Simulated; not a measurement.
**TiO2 with phosphorus replacing O: Gradients around a point defect**

Defect: phosphorus replacing O, cell charge -1, 36 atoms; a supercell of TiO2 (rutile type, P4_2/mnm) built from a COD entry, with the ions relaxed around the defect (PBE).

Space group Pmm2 (No. 25); a = 6.4944, b = 8.8722, c = 6.4944 Å.

| site | Wyckoff | site symmetry | x | y | z |
| --- | --- | --- | --- | --- | --- |
| Ti1 | 1a | mm2 | 0.0000 | 0.0000 | 0.9597 |
| Ti2 | 2g | m.. | 0.0000 | 0.3341 | 0.0110 |
| Ti4 | 1c | mm2 | 0.5000 | 0.0000 | 0.5001 |
| Ti5 | 2h | m.. | 0.5000 | 0.3337 | 0.4996 |
| Ti7 | 2g | m.. | 0.0000 | 0.1804 | 0.5306 |
| Ti8 | 1b | mm2 | 0.0000 | 0.5000 | 0.4961 |
| Ti10 | 2h | m.. | 0.5000 | 0.1683 | 0.9947 |
| Ti11 | 1d | mm2 | 0.5000 | 0.5000 | 0.0039 |
| P | 1a | mm2 | 0.0000 | 0.0000 | 0.2871 |
| O14 | 2g | m.. | 0.0000 | 0.3315 | 0.3051 |
| O16 | 1c | mm2 | 0.5000 | 0.0000 | 0.8054 |
| O17 | 2h | m.. | 0.5000 | 0.3405 | 0.8064 |
| O19 | 4i | 1 | 0.3070 | 0.1689 | 0.5143 |
| O20 | 2f | .m. | 0.3048 | 0.5000 | 0.4940 |
| O22 | 4i | 1 | 0.8020 | 0.1718 | 0.9764 |
| O23 | 2f | .m. | 0.8025 | 0.5000 | 0.0123 |
| O25 | 1a | mm2 | 0.0000 | 0.0000 | 0.6755 |
| O26 | 2g | m.. | 0.0000 | 0.3522 | 0.7046 |
| O28 | 1c | mm2 | 0.5000 | 0.0000 | 0.1981 |
| O29 | 2h | m.. | 0.5000 | 0.3272 | 0.1975 |

One atom of each set is listed; the run and its k-mesh use a cell of 36 atoms with edges of 6.49, 6.49, 8.87 Å.

Method: Kohn–Sham DFT, r2SCAN, plane waves and PAW, scalar-relativistic, 500 eV cutoff, Γ-centred 3×3×2 k-points, Fermi–Dirac smearing 0.01 eV, cell charge -1.

Conventions: |V_zz| ≥ |V_yy| ≥ |V_xx|, η = (V_xx − V_yy)/V_zz, C_Q = eQV_zz/h.

Moments used: Q(47Ti) = 302.0 mb; Q(17O) = -25.58 mb. A dash for C_Q marks nuclei without such a moment.

The last gradient column comes from a run on the pure host: its own cell of 6 atoms at the same lattice, r2SCAN, 7×7×11 k-points, ions relaxed with PBE. Small differences can come from the two k-meshes.

Question: List the sites by distance from the defect with their parameters.

Answer: The run is not spin-polarised.

```json
{"site": "P", "atoms alike": "1", "distance (Å)": "0.00", "V_zz (10²¹ V/m²)": "-7.67", "η": "0.98", "C_Q (MHz)": "–", "V_zz (η) in the pure host": "O -2.66 (0.88)"}
{"site": "Ti1", "atoms alike": "1", "distance (Å)": "2.13", "V_zz (10²¹ V/m²)": "-10.25", "η": "0.15", "C_Q (MHz)": "-74.8", "V_zz (η) in the pure host": "-2.05 (0.10)"}
{"site": "Ti7", "atoms alike": "2", "distance (Å)": "2.25", "V_zz (10²¹ V/m²)": "-5.65", "η": "0.43", "C_Q (MHz)": "-41.3", "V_zz (η) in the pure host": "-2.05 (0.10)"}
{"site": "O25", "atoms alike": "1", "distance (Å)": "2.52", "V_zz (10²¹ V/m²)": "-1.82", "η": "0.70", "C_Q (MHz)": "1.13", "V_zz (η) in the pure host": "-2.66 (0.88)"}
{"site": "O22", "atoms alike": "4", "distance (Å)": "2.84", "V_zz (10²¹ V/m²)": "-2.68", "η": "0.81", "C_Q (MHz)": "1.66", "V_zz (η) in the pure host": "-2.66 (0.88)"}
{"site": "O19", "atoms alike": "4", "distance (Å)": "2.90", "V_zz (10²¹ V/m²)": "-2.47", "η": "0.81", "C_Q (MHz)": "1.53", "V_zz (η) in the pure host": "-2.66 (0.88)"}
{"site": "O17", "atoms alike": "2", "distance (Å)": "5.42", "V_zz (10²¹ V/m²)": "-3.07", "η": "0.80", "C_Q (MHz)": "1.90", "V_zz (η) in the pure host": "-2.66 (0.88)"}
{"site": "Ti11", "atoms alike": "1", "distance (Å)": "5.80", "V_zz (10²¹ V/m²)": "-1.60", "η": "0.15", "C_Q (MHz)": "-11.7", "V_zz (η) in the pure host": "-2.05 (0.10)"}
```

The nearest sites are listed, then the nearest (where missing) and the farthest of each element: 8 of 20 sites, with |V_zz| up to 3.67 on the others.

Against the pure host, among the host's own atoms, the gradient tensor moves most on Ti1 at 2.13 Å, by 11.37 along its most changed direction (V_zz from -2.05 to -10.25, now along another axis); on Ti11, the farthest listed (5.80 Å), it moves by 0.45. On Ti1 the largest value lies along another axis than in the host, so the two V_zz can't be compared directly.

The impurity has 3 Ti at 2.13–2.25 Å.

The defect repeats with the cell of 36 atoms, so it feels its images. O17 and Ti11 lie about as near to a second image as to the first, so V_zz and η there (zeros too) aren't those beside a lone defect. The relaxation keeps the site symmetry mm2 of the start, so the impurity can move only along its axis; a start off the site could end lower. A uniform background compensates the cell's charge. The cell keeps the host's lattice, and with the defect in it the r2SCAN pressure is 8 GPa (in a charged cell this depends on the convention for the mean potential). Where η is near 1 the sign of V_zz means little. At these positions the forces reach 0.2 eV/Å with r2SCAN.

Time and hardware: of two timed runs behind this (inputs of 6 to 36 atoms), the shorter took 23 s of wall time and the longer 3.9 min, on one thread of Arm Neoverse V1 or Arm Neoverse V2. Launch command: `dft run input.yaml --threads 1 --pin off --max-ram 3072MiB --backend cpu --events-out ev --progress --plain --runs-dir out`. The machines were shared, so the times are rough. The program was a development build.
